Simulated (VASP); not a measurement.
# WSi₂: thermal expansion

WSi₂, I4/mmm (no. 139), 192 atoms in the cell. PBE, molecular dynamics; PAW potentials W, Si (PBE set).

Ensemble: NpT; Forces from: machine-learned force field; Force field trained on: 36 atoms, 2x2x2 mesh; Temperatures (K): 125, 250, 375, 500.

## Input

INCAR.step1:
```
IBRION = 0
ISIF = 3
ISYM = 0
LANGEVIN_GAMMA = 5 5
LANGEVIN_GAMMA_L = 5
MDALGO = 3
ML_LMLFF = T
ML_MODE = run
ML_OUTBLOCK = 10
NSW = 15000
PMASS = 500
POTIM = 2.0
RANDOM_SEED = 485787 0 0
TEBEG = 125
TEEND = 125
```

INCAR.step2, as INCAR.step1 but for:
```
- TEBEG = 125
- TEEND = 125
+ TEBEG = 250
+ TEEND = 250
```

INCAR.step3 to INCAR.step4 change the same tags again: TEBEG = 375, 500; TEEND = 375, 500.

KPOINTS:
```
k-points
0
Gamma
  1 1 1
```

POSCAR.step1:
```
Si2W
1.0
   12.8552000000      0.0000000000      0.0000000000
    0.0000000000     12.8552000000      0.0000000000
    0.0000000000      0.0000000000     15.6598000000
W Si
64 128
Direct
    0.0000000000      0.0000000000      0.0000000000
    0.0000000000      0.0000000000      0.5000000000
    0.0000000000      0.2500000000      0.0000000000
    0.0000000000      0.2500000000      0.5000000000
    0.0000000000      0.5000000000      0.0000000000
    0.0000000000      0.5000000000      0.5000000000
    0.0000000000      0.7500000000      0.0000000000
    0.0000000000      0.7500000000      0.5000000000
    0.2500000000      0.0000000000      0.0000000000
    0.2500000000      0.0000000000      0.5000000000
    0.2500000000      0.2500000000      0.0000000000
    0.2500000000      0.2500000000      0.5000000000
    0.2500000000      0.5000000000      0.0000000000
    0.2500000000      0.5000000000      0.5000000000
    0.2500000000      0.7500000000      0.0000000000
    0.2500000000      0.7500000000      0.5000000000
    0.5000000000      0.0000000000      0.0000000000
    0.5000000000      0.0000000000      0.5000000000
    0.5000000000      0.2500000000      0.0000000000
    0.5000000000      0.2500000000      0.5000000000
    0.5000000000      0.5000000000      0.0000000000
    0.5000000000      0.5000000000      0.5000000000
    0.5000000000      0.7500000000      0.0000000000
    0.5000000000      0.7500000000      0.5000000000
    0.7500000000      0.0000000000      0.0000000000
    0.7500000000      0.0000000000      0.5000000000
    0.7500000000      0.2500000000      0.0000000000
    0.7500000000      0.2500000000      0.5000000000
    0.7500000000      0.5000000000      0.0000000000
    0.7500000000      0.5000000000      0.5000000000
    0.7500000000      0.7500000000      0.0000000000
    0.7500000000      0.7500000000      0.5000000000
    0.1250000000      0.1250000000      0.2500000000
    0.1250000000      0.1250000000      0.7500000000
    0.1250000000      0.3750000000      0.2500000000
    0.1250000000      0.3750000000      0.7500000000
    0.1250000000      0.6250000000      0.2500000000
    0.1250000000      0.6250000000      0.7500000000
    0.1250000000      0.8750000000      0.2500000000
    0.1250000000      0.8750000000      0.7500000000
    0.3750000000      0.1250000000      0.2500000000
    0.3750000000      0.1250000000      0.7500000000
    0.3750000000      0.3750000000      0.2500000000
    0.3750000000      0.3750000000      0.7500000000
    0.3750000000      0.6250000000      0.2500000000
    0.3750000000      0.6250000000      0.7500000000
    0.3750000000      0.8750000000      0.2500000000
    0.3750000000      0.8750000000      0.7500000000
    0.6250000000      0.1250000000      0.2500000000
    0.6250000000      0.1250000000      0.7500000000
    0.6250000000      0.3750000000      0.2500000000
    0.6250000000      0.3750000000      0.7500000000
    0.6250000000      0.6250000000      0.2500000000
    0.6250000000      0.6250000000      0.7500000000
    0.6250000000      0.8750000000      0.2500000000
    0.6250000000      0.8750000000      0.7500000000
    0.8750000000      0.1250000000      0.2500000000
    0.8750000000      0.1250000000      0.7500000000
    0.8750000000      0.3750000000      0.2500000000
    0.8750000000      0.3750000000      0.7500000000
    0.8750000000      0.6250000000      0.2500000000
    0.8750000000      0.6250000000      0.7500000000
    0.8750000000      0.8750000000      0.2500000000
    0.8750000000      0.8750000000      0.7500000000
    0.1250000000      0.1250000000      0.0826500000
    0.1250000000      0.1250000000      0.5826500000
    0.1250000000      0.3750000000      0.0826500000
    0.1250000000      0.3750000000      0.5826500000
    0.1250000000      0.6250000000      0.0826500000
[... 71 lines left out ...]
    0.2500000000      0.5000000000      0.3326500000
    0.2500000000      0.5000000000      0.8326500000
    0.2500000000      0.7500000000      0.3326500000
    0.2500000000      0.7500000000      0.8326500000
    0.5000000000      0.0000000000      0.3326500000
    0.5000000000      0.0000000000      0.8326500000
    0.5000000000      0.2500000000      0.3326500000
    0.5000000000      0.2500000000      0.8326500000
    0.5000000000      0.5000000000      0.3326500000
    0.5000000000      0.5000000000      0.8326500000
    0.5000000000      0.7500000000      0.3326500000
    0.5000000000      0.7500000000      0.8326500000
    0.7500000000      0.0000000000      0.3326500000
    0.7500000000      0.0000000000      0.8326500000
    0.7500000000      0.2500000000      0.3326500000
    0.7500000000      0.2500000000      0.8326500000
    0.7500000000      0.5000000000      0.3326500000
    0.7500000000      0.5000000000      0.8326500000
    0.7500000000      0.7500000000      0.3326500000
    0.7500000000      0.7500000000      0.8326500000
    0.1250000000      0.1250000000      0.4173500000
    0.1250000000      0.1250000000      0.9173500000
    0.1250000000      0.3750000000      0.4173500000
    0.1250000000      0.3750000000      0.9173500000
    0.1250000000      0.6250000000      0.4173500000
    0.1250000000      0.6250000000      0.9173500000
    0.1250000000      0.8750000000      0.4173500000
    0.1250000000      0.8750000000      0.9173500000
    0.3750000000      0.1250000000      0.4173500000
    0.3750000000      0.1250000000      0.9173500000
    0.3750000000      0.3750000000      0.4173500000
    0.3750000000      0.3750000000      0.9173500000
    0.3750000000      0.6250000000      0.4173500000
    0.3750000000      0.6250000000      0.9173500000
    0.3750000000      0.8750000000      0.4173500000
    0.3750000000      0.8750000000      0.9173500000
    0.6250000000      0.1250000000      0.4173500000
    0.6250000000      0.1250000000      0.9173500000
    0.6250000000      0.3750000000      0.4173500000
    0.6250000000      0.3750000000      0.9173500000
    0.6250000000      0.6250000000      0.4173500000
    0.6250000000      0.6250000000      0.9173500000
    0.6250000000      0.8750000000      0.4173500000
    0.6250000000      0.8750000000      0.9173500000
    0.8750000000      0.1250000000      0.4173500000
    0.8750000000      0.1250000000      0.9173500000
    0.8750000000      0.3750000000      0.4173500000
    0.8750000000      0.3750000000      0.9173500000
    0.8750000000      0.6250000000      0.4173500000
    0.8750000000      0.6250000000      0.9173500000
    0.8750000000      0.8750000000      0.4173500000
    0.8750000000      0.8750000000      0.9173500000
```

Commands (each step's output is kept before the next begins):
```
cat potpaw_PBE.64/W/POTCAR potpaw_PBE.64/Si/POTCAR > POTCAR
cp ../ML_FF ML_FF
cp INCAR.step1 INCAR
cp POSCAR.step1 POSCAR
mpirun -np 8 vasp_std > vasp.out
cp CONTCAR POSCAR
cp ../ML_FF ML_FF
cp INCAR.step2 INCAR
mpirun -np 8 vasp_std > vasp.out
cp CONTCAR POSCAR
cp ../ML_FF ML_FF
cp INCAR.step3 INCAR
mpirun -np 8 vasp_std > vasp.out
cp CONTCAR POSCAR
cp ../ML_FF ML_FF
cp INCAR.step4 INCAR
mpirun -np 8 vasp_std > vasp.out
```

## Result

- Volume expansion (1/K): 0.0000279
- Heat capacity at constant pressure (kB/atom): 3.03

Averages by temperature:

| Temperature (K) | Volume (Å³/atom) | ± (Å³/atom) | Enthalpy less the first (meV/atom) | Mean square amplitude (Å²) | State |
|---|---|---|---|---|---|
| 125 | 13.643 | 0.001 | 0.0 | 0.0028 | solid |
| 250 | 13.689 | 0.001 | 32.4 | 0.0056 | solid |
| 375 | 13.737 | 0.001 | 65.0 | 0.0086 | solid |
| 500 | 13.786 | 0.002 | 97.8 | 0.0117 | solid |

REPORT:
```
MDALGO =   3
        LANGEVIN_GAMMA =     5.000    5.000
      LANGEVIN_GAMMA_L =     5.000
               SCALING =       0
                 CNEXP =     9.000   14.000
                 PMASS =   500.00000
   LATTICE_CONSTRAINTS =   T T T (X,Y,Z) = 9 degree(s) of freedom
           RANDOM_SEED =            485787                0                0

   original number of atomic DOF:        576
   number of independent constraints:      0
   number of active DOF:                 576

  Atomic velocities initialized by STEP_tb

  Lattice velocities initialized by STEP_tb

========================================
         MD step No.      10
========================================

   p_b>      0.000      3.601      4.257      7.858

   t_b>    500.000    412.315    438.776    412.722

  >Energies
                    E_tot             E_pot             E_kin               EPS                ES
   e_b>   -0.15732693E+04   -0.15836723E+04    0.10403016E+02    0.00000000E+00    0.00000000E+00

           RANDOM_SEED =            485787            12870                0

[... steps left out ...]

========================================
         MD step No.   15000
========================================

   p_b>      0.000      5.049      5.174     10.223

   t_b>    500.000    505.566    798.140    510.067

  >Energies
                    E_tot             E_pot             E_kin               EPS                ES
   e_b>   -0.15694492E+04   -0.15823059E+04    0.12856684E+02    0.00000000E+00    0.00000000E+00

           RANDOM_SEED =            485787           551171               17
```

REPORT.step1:
```
MDALGO =   3
        LANGEVIN_GAMMA =     5.000    5.000
      LANGEVIN_GAMMA_L =     5.000
               SCALING =       0
                 CNEXP =     9.000   14.000
                 PMASS =   500.00000
   LATTICE_CONSTRAINTS =   T T T (X,Y,Z) = 9 degree(s) of freedom
           RANDOM_SEED =            485787                0                0

   original number of atomic DOF:        576
   number of independent constraints:      0
   number of active DOF:                 576

  Atomic velocities initialized by STEP_tb

  Lattice velocities initialized by STEP_tb

========================================
         MD step No.      10
========================================

   p_b>      0.000     19.647      0.578     20.225

   t_b>    125.000     51.835    284.286     55.411

  >Energies
                    E_tot             E_pot             E_kin               EPS                ES
   e_b>   -0.15915964E+04   -0.15929931E+04    0.13966743E+01    0.00000000E+00    0.00000000E+00

           RANDOM_SEED =            485787            12870                0

[... steps left out ...]

========================================
         MD step No.   15000
========================================

   p_b>      0.000      3.399      1.278      4.677

   t_b>    125.000    123.123    197.071    124.261

  >Energies
                    E_tot             E_pot             E_kin               EPS                ES
   e_b>   -0.15887121E+04   -0.15918442E+04    0.31320981E+01    0.00000000E+00    0.00000000E+00

           RANDOM_SEED =            485787           551171               17
```

REPORT.step2:
```
MDALGO =   3
        LANGEVIN_GAMMA =     5.000    5.000
      LANGEVIN_GAMMA_L =     5.000
               SCALING =       0
                 CNEXP =     9.000   14.000
                 PMASS =   500.00000
   LATTICE_CONSTRAINTS =   T T T (X,Y,Z) = 9 degree(s) of freedom
           RANDOM_SEED =            485787                0                0

   original number of atomic DOF:        576
   number of independent constraints:      0
   number of active DOF:                 576

  Atomic velocities initialized by STEP_tb

  Lattice velocities initialized by STEP_tb

========================================
         MD step No.      10
========================================

   p_b>      0.000      4.287      1.835      6.121

   t_b>    250.000    174.115    203.055    174.561

  >Energies
                    E_tot             E_pot             E_kin               EPS                ES
   e_b>   -0.15856045E+04   -0.15900045E+04    0.43999512E+01    0.00000000E+00    0.00000000E+00

           RANDOM_SEED =            485787            12870                0

[... steps left out ...]

========================================
         MD step No.   15000
========================================

   p_b>      0.000      4.562      2.586      7.148

   t_b>    250.000    250.093    400.906    252.413

  >Energies
                    E_tot             E_pot             E_kin               EPS                ES
   e_b>   -0.15823304E+04   -0.15886927E+04    0.63622848E+01    0.00000000E+00    0.00000000E+00

           RANDOM_SEED =            485787           551171               17
```

REPORT.step3:
```
MDALGO =   3
        LANGEVIN_GAMMA =     5.000    5.000
      LANGEVIN_GAMMA_L =     5.000
               SCALING =       0
                 CNEXP =     9.000   14.000
                 PMASS =   500.00000
   LATTICE_CONSTRAINTS =   T T T (X,Y,Z) = 9 degree(s) of freedom
           RANDOM_SEED =            485787                0                0

   original number of atomic DOF:        576
   number of independent constraints:      0
   number of active DOF:                 576

  Atomic velocities initialized by STEP_tb

  Lattice velocities initialized by STEP_tb

========================================
         MD step No.      10
========================================

   p_b>      0.000      4.140      3.064      7.204

   t_b>    375.000    294.491    317.712    294.848

  >Energies
                    E_tot             E_pot             E_kin               EPS                ES
   e_b>   -0.15794460E+04   -0.15868778E+04    0.74318895E+01    0.00000000E+00    0.00000000E+00

           RANDOM_SEED =            485787            12870                0

[... steps left out ...]

========================================
         MD step No.   15000
========================================

   p_b>      0.000      5.131      3.896      9.027

   t_b>    375.000    378.611    601.429    382.039

  >Energies
                    E_tot             E_pot             E_kin               EPS                ES
   e_b>   -0.15758933E+04   -0.15855230E+04    0.96296215E+01    0.00000000E+00    0.00000000E+00

           RANDOM_SEED =            485787           551171               17
```

OSZICAR:
```
10 T=   413. E= -.15732693E+04 F= -.15836723E+04 E0= -.15836723E+04  EK= 0.10403E+02 SP= 0.00E+00 SK= 0.00E+00
     20 T=   447. E= -.15726412E+04 F= -.15839036E+04 E0= -.15839036E+04  EK= 0.11262E+02 SP= 0.00E+00 SK= 0.00E+00
     30 T=   414. E= -.15723878E+04 F= -.15828225E+04 E0= -.15828225E+04  EK= 0.10435E+02 SP= 0.00E+00 SK= 0.00E+00
     40 T=   434. E= -.15719022E+04 F= -.15828432E+04 E0= -.15828432E+04  EK= 0.10941E+02 SP= 0.00E+00 SK= 0.00E+00
     50 T=   433. E= -.15719395E+04 F= -.15828465E+04 E0= -.15828465E+04  EK= 0.10907E+02 SP= 0.00E+00 SK= 0.00E+00
     60 T=   479. E= -.15715633E+04 F= -.15836271E+04 E0= -.15836271E+04  EK= 0.12064E+02 SP= 0.00E+00 SK= 0.00E+00
     70 T=   440. E= -.15714670E+04 F= -.15825582E+04 E0= -.15825582E+04  EK= 0.11091E+02 SP= 0.00E+00 SK= 0.00E+00
     80 T=   461. E= -.15710812E+04 F= -.15827111E+04 E0= -.15827111E+04  EK= 0.11630E+02 SP= 0.00E+00 SK= 0.00E+00
     90 T=   475. E= -.15711868E+04 F= -.15831510E+04 E0= -.15831510E+04  EK= 0.11964E+02 SP= 0.00E+00 SK= 0.00E+00
    100 T=   481. E= -.15705001E+04 F= -.15826258E+04 E0= -.15826258E+04  EK= 0.12126E+02 SP= 0.00E+00 SK= 0.00E+00
[... left out ...]
  12690 T=   516. E= -.15684104E+04 F= -.15814201E+04 E0= -.15814201E+04  EK= 0.13010E+02 SP= 0.00E+00 SK= 0.00E+00
  13080 T=   441. E= -.15718765E+04 F= -.15829808E+04 E0= -.15829808E+04  EK= 0.11104E+02 SP= 0.00E+00 SK= 0.00E+00
  13460 T=   485. E= -.15703927E+04 F= -.15826190E+04 E0= -.15826190E+04  EK= 0.12226E+02 SP= 0.00E+00 SK= 0.00E+00
  13850 T=   520. E= -.15690498E+04 F= -.15821548E+04 E0= -.15821548E+04  EK= 0.13105E+02 SP= 0.00E+00 SK= 0.00E+00
  14230 T=   513. E= -.15685478E+04 F= -.15814676E+04 E0= -.15814676E+04  EK= 0.12920E+02 SP= 0.00E+00 SK= 0.00E+00
  14620 T=   492. E= -.15679681E+04 F= -.15803620E+04 E0= -.15803620E+04  EK= 0.12394E+02 SP= 0.00E+00 SK= 0.00E+00
  15000 T=   510. E= -.15694492E+04 F= -.15823059E+04 E0= -.15823059E+04  EK= 0.12857E+02 SP= 0.00E+00 SK= 0.00E+00
```

OSZICAR.step1:
```
10 T=    55. E= -.15915964E+04 F= -.15929931E+04 E0= -.15929931E+04  EK= 0.13967E+01 SP= 0.00E+00 SK= 0.00E+00
     20 T=    77. E= -.15911988E+04 F= -.15931462E+04 E0= -.15931462E+04  EK= 0.19473E+01 SP= 0.00E+00 SK= 0.00E+00
     30 T=    70. E= -.15910255E+04 F= -.15927869E+04 E0= -.15927869E+04  EK= 0.17613E+01 SP= 0.00E+00 SK= 0.00E+00
     40 T=    80. E= -.15906906E+04 F= -.15927047E+04 E0= -.15927047E+04  EK= 0.20141E+01 SP= 0.00E+00 SK= 0.00E+00
     50 T=    78. E= -.15905856E+04 F= -.15925472E+04 E0= -.15925472E+04  EK= 0.19616E+01 SP= 0.00E+00 SK= 0.00E+00
     60 T=   104. E= -.15904619E+04 F= -.15930775E+04 E0= -.15930775E+04  EK= 0.26157E+01 SP= 0.00E+00 SK= 0.00E+00
     70 T=    89. E= -.15902865E+04 F= -.15925370E+04 E0= -.15925370E+04  EK= 0.22506E+01 SP= 0.00E+00 SK= 0.00E+00
     80 T=    92. E= -.15901141E+04 F= -.15924291E+04 E0= -.15924291E+04  EK= 0.23151E+01 SP= 0.00E+00 SK= 0.00E+00
     90 T=   101. E= -.15899952E+04 F= -.15925491E+04 E0= -.15925491E+04  EK= 0.25540E+01 SP= 0.00E+00 SK= 0.00E+00
    100 T=   102. E= -.15897909E+04 F= -.15923744E+04 E0= -.15923744E+04  EK= 0.25834E+01 SP= 0.00E+00 SK= 0.00E+00
[... left out ...]
  12690 T=   130. E= -.15885546E+04 F= -.15918308E+04 E0= -.15918308E+04  EK= 0.32762E+01 SP= 0.00E+00 SK= 0.00E+00
  13080 T=   115. E= -.15892056E+04 F= -.15921155E+04 E0= -.15921155E+04  EK= 0.29099E+01 SP= 0.00E+00 SK= 0.00E+00
  13460 T=   117. E= -.15889227E+04 F= -.15918706E+04 E0= -.15918706E+04  EK= 0.29478E+01 SP= 0.00E+00 SK= 0.00E+00
  13850 T=   127. E= -.15885962E+04 F= -.15918086E+04 E0= -.15918086E+04  EK= 0.32125E+01 SP= 0.00E+00 SK= 0.00E+00
  14230 T=   133. E= -.15882455E+04 F= -.15915893E+04 E0= -.15915893E+04  EK= 0.33439E+01 SP= 0.00E+00 SK= 0.00E+00
  14620 T=   125. E= -.15882642E+04 F= -.15914133E+04 E0= -.15914133E+04  EK= 0.31491E+01 SP= 0.00E+00 SK= 0.00E+00
  15000 T=   124. E= -.15887121E+04 F= -.15918442E+04 E0= -.15918442E+04  EK= 0.31321E+01 SP= 0.00E+00 SK= 0.00E+00
```

OSZICAR.step2:
```
10 T=   175. E= -.15856045E+04 F= -.15900045E+04 E0= -.15900045E+04  EK= 0.44000E+01 SP= 0.00E+00 SK= 0.00E+00
     20 T=   194. E= -.15851205E+04 F= -.15900126E+04 E0= -.15900126E+04  EK= 0.48922E+01 SP= 0.00E+00 SK= 0.00E+00
     30 T=   184. E= -.15848883E+04 F= -.15895186E+04 E0= -.15895186E+04  EK= 0.46303E+01 SP= 0.00E+00 SK= 0.00E+00
     40 T=   201. E= -.15844960E+04 F= -.15895575E+04 E0= -.15895575E+04  EK= 0.50615E+01 SP= 0.00E+00 SK= 0.00E+00
     50 T=   198. E= -.15844143E+04 F= -.15894144E+04 E0= -.15894144E+04  EK= 0.50000E+01 SP= 0.00E+00 SK= 0.00E+00
     60 T=   231. E= -.15842214E+04 F= -.15900350E+04 E0= -.15900350E+04  EK= 0.58136E+01 SP= 0.00E+00 SK= 0.00E+00
     70 T=   203. E= -.15841206E+04 F= -.15892480E+04 E0= -.15892480E+04  EK= 0.51274E+01 SP= 0.00E+00 SK= 0.00E+00
     80 T=   215. E= -.15838245E+04 F= -.15892355E+04 E0= -.15892355E+04  EK= 0.54111E+01 SP= 0.00E+00 SK= 0.00E+00
     90 T=   227. E= -.15837447E+04 F= -.15894741E+04 E0= -.15894741E+04  EK= 0.57294E+01 SP= 0.00E+00 SK= 0.00E+00
    100 T=   227. E= -.15833850E+04 F= -.15891051E+04 E0= -.15891051E+04  EK= 0.57201E+01 SP= 0.00E+00 SK= 0.00E+00
[... left out ...]
  12690 T=   260. E= -.15819820E+04 F= -.15885442E+04 E0= -.15885442E+04  EK= 0.65622E+01 SP= 0.00E+00 SK= 0.00E+00
  13080 T=   226. E= -.15834384E+04 F= -.15891430E+04 E0= -.15891430E+04  EK= 0.57046E+01 SP= 0.00E+00 SK= 0.00E+00
  13460 T=   234. E= -.15827944E+04 F= -.15887028E+04 E0= -.15887028E+04  EK= 0.59085E+01 SP= 0.00E+00 SK= 0.00E+00
  13850 T=   256. E= -.15821636E+04 F= -.15886274E+04 E0= -.15886274E+04  EK= 0.64638E+01 SP= 0.00E+00 SK= 0.00E+00
  14230 T=   262. E= -.15815809E+04 F= -.15881797E+04 E0= -.15881797E+04  EK= 0.65988E+01 SP= 0.00E+00 SK= 0.00E+00
  14620 T=   249. E= -.15815131E+04 F= -.15877770E+04 E0= -.15877770E+04  EK= 0.62640E+01 SP= 0.00E+00 SK= 0.00E+00
  15000 T=   252. E= -.15823304E+04 F= -.15886927E+04 E0= -.15886927E+04  EK= 0.63623E+01 SP= 0.00E+00 SK= 0.00E+00
```

OSZICAR.step3:
```
10 T=   295. E= -.15794460E+04 F= -.15868778E+04 E0= -.15868778E+04  EK= 0.74319E+01 SP= 0.00E+00 SK= 0.00E+00
     20 T=   320. E= -.15788890E+04 F= -.15869465E+04 E0= -.15869465E+04  EK= 0.80575E+01 SP= 0.00E+00 SK= 0.00E+00
     30 T=   300. E= -.15786392E+04 F= -.15861964E+04 E0= -.15861964E+04  EK= 0.75572E+01 SP= 0.00E+00 SK= 0.00E+00
     40 T=   319. E= -.15781976E+04 F= -.15862326E+04 E0= -.15862326E+04  EK= 0.80351E+01 SP= 0.00E+00 SK= 0.00E+00
     50 T=   316. E= -.15781685E+04 F= -.15861301E+04 E0= -.15861301E+04  EK= 0.79615E+01 SP= 0.00E+00 SK= 0.00E+00
     60 T=   356. E= -.15778922E+04 F= -.15868584E+04 E0= -.15868584E+04  EK= 0.89663E+01 SP= 0.00E+00 SK= 0.00E+00
     70 T=   322. E= -.15778132E+04 F= -.15859349E+04 E0= -.15859349E+04  EK= 0.81216E+01 SP= 0.00E+00 SK= 0.00E+00
     80 T=   339. E= -.15774559E+04 F= -.15859884E+04 E0= -.15859884E+04  EK= 0.85325E+01 SP= 0.00E+00 SK= 0.00E+00
     90 T=   352. E= -.15774575E+04 F= -.15863393E+04 E0= -.15863393E+04  EK= 0.88818E+01 SP= 0.00E+00 SK= 0.00E+00
    100 T=   353. E= -.15769447E+04 F= -.15858485E+04 E0= -.15858485E+04  EK= 0.89039E+01 SP= 0.00E+00 SK= 0.00E+00
[... left out ...]
  12690 T=   389. E= -.15752749E+04 F= -.15850851E+04 E0= -.15850851E+04  EK= 0.98102E+01 SP= 0.00E+00 SK= 0.00E+00
  13080 T=   334. E= -.15776738E+04 F= -.15861014E+04 E0= -.15861014E+04  EK= 0.84276E+01 SP= 0.00E+00 SK= 0.00E+00
  13460 T=   356. E= -.15766202E+04 F= -.15855957E+04 E0= -.15855957E+04  EK= 0.89755E+01 SP= 0.00E+00 SK= 0.00E+00
  13850 T=   387. E= -.15756618E+04 F= -.15854224E+04 E0= -.15854224E+04  EK= 0.97606E+01 SP= 0.00E+00 SK= 0.00E+00
  14230 T=   388. E= -.15750153E+04 F= -.15847954E+04 E0= -.15847954E+04  EK= 0.97801E+01 SP= 0.00E+00 SK= 0.00E+00
  14620 T=   370. E= -.15747517E+04 F= -.15840842E+04 E0= -.15840842E+04  EK= 0.93325E+01 SP= 0.00E+00 SK= 0.00E+00
  15000 T=   382. E= -.15758933E+04 F= -.15855230E+04 E0= -.15855230E+04  EK= 0.96296E+01 SP= 0.00E+00 SK= 0.00E+00
```

Limits: the forces come from a machine-learned force field (ML_FF) trained on 36 atoms, 2x2x2 mesh in a run that isn't shown, not from a calculation at each step; the nuclei move classically: heat capacities belong near 3 kB/atom at any temperature, so values far from it show a badly sampled run, and the expansion is too large well below the Debye temperature; under about 240 K real nuclei are frozen more than here, so expansion and heat capacity are smaller there.

VASP 6.6.1 took 361 s on 8 cores (AMD EPYC 9R45 (Zen 5)), a shared host.
